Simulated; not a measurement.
# Slab of hcp Ru (0001), 5 layers

The slab is cut from the hcp crystal, the stable phase, as relaxed on PAW files (13.50 Å³/atom), with 16 Å of vacuum and a dipole correction:

```
CELL_PARAMETERS angstrom
2.70371 0.00000 0.00000
-1.35185 2.34148 0.00000
0.00000 0.00000 24.52830
ATOMIC_POSITIONS crystal
Ru 0.00000 0.00000 0.32615
Ru 0.33333 0.66667 0.41308
Ru 0.00000 0.00000 0.50000
Ru 0.33333 0.66667 0.58692
Ru 0.00000 0.00000 0.67385
```

Computed with an electronic-structure code; functional r²SCAN, scalar-relativistic. Settings: a Γ-centred 15×15×1 k mesh, Fermi–Dirac smearing of 0.1 eV, no spin polarisation. Methods: LAPW: all electrons, basis error target 1 meV/atom; PAW: frozen-core files, cutoff 500 eV.

The bulk energy comes from a cell in the slab's orientation on a 15×15×9 mesh. The surface energy is (E(slab) − N·E(bulk))/2A at zero smearing, the mean of both faces; thin slabs carry quantum-size effects.

The PAW files were made under PBE.

Q: As cut, the LAPW slab lies 2.335 eV above 5 atoms of bulk. What surface energy is that?

A: Over two faces of 6.33 Å² it is 184.4 meV/Å², and times 16.02 J/m² per eV/Å² that gives γ = 2.954 J/m².

| method | γ as cut (J/m²) | γ relaxed (J/m²) | Φ as cut (eV) | Φ relaxed (eV) |
| --- | --- | --- | --- | --- |
| LAPW | 2.954 | ? | 5.05 | 4.97 |

Q: Give the missing entry: row "LAPW", column "γ relaxed (J/m²)".

A: 2.872.

Q: How do the spacings between the planes relax?

A: From the bottom face up: d12 -3.8 % of 2.132 Å, d23 +0.8 % of 2.132 Å, d34 +0.8 % of 2.132 Å, d45 -3.8 % of 2.132 Å.

Q: What changes if the images along the normal are cut off in place of the dipole correction?

A: LAPW then gives: no gap, work function 4.97 eV; PAW: no gap, work function 4.97 eV.

Q: What changes if relativity is switched off, at the same positions?

A: LAPW then gives: no gap, work function 4.83 eV.

Q: A 3d core hole is made on one atom of each kind in every 1×1 cell (PAW hole dataset, neutral cell, valence without spin). What does it cost by layer?

A: layer 1 281.67 eV, layer 2 282.20 eV, layer 3 282.03 eV. Shifts between layers mean more than the absolute values, and a whole layer of holes screens otherwise than one hole.

Q: In the relaxed 1×1 cell, replace the outer, then the middle Ru by Rh, which changes a whole layer. What shift does this Z+1 picture give?

A: E(outer) − E(middle) = -0.27 eV by LAPW and -0.27 eV by PAW; a positive value puts the surface line at higher binding energy.

Run times: 14 timed runs behind this (inputs of 2 to 5 atoms) took 1.8 s to 2.1 min of wall time each (median 49 s), on 2 threads of Intel Xeon 6975P-C (Granite Rapids). Launch command: `dft run input.yaml --threads 2 --pin off --max-ram 4096MiB --backend cpu --events-out ev --progress --plain --runs-dir out`. The hosts were shared, and the program was a development build.
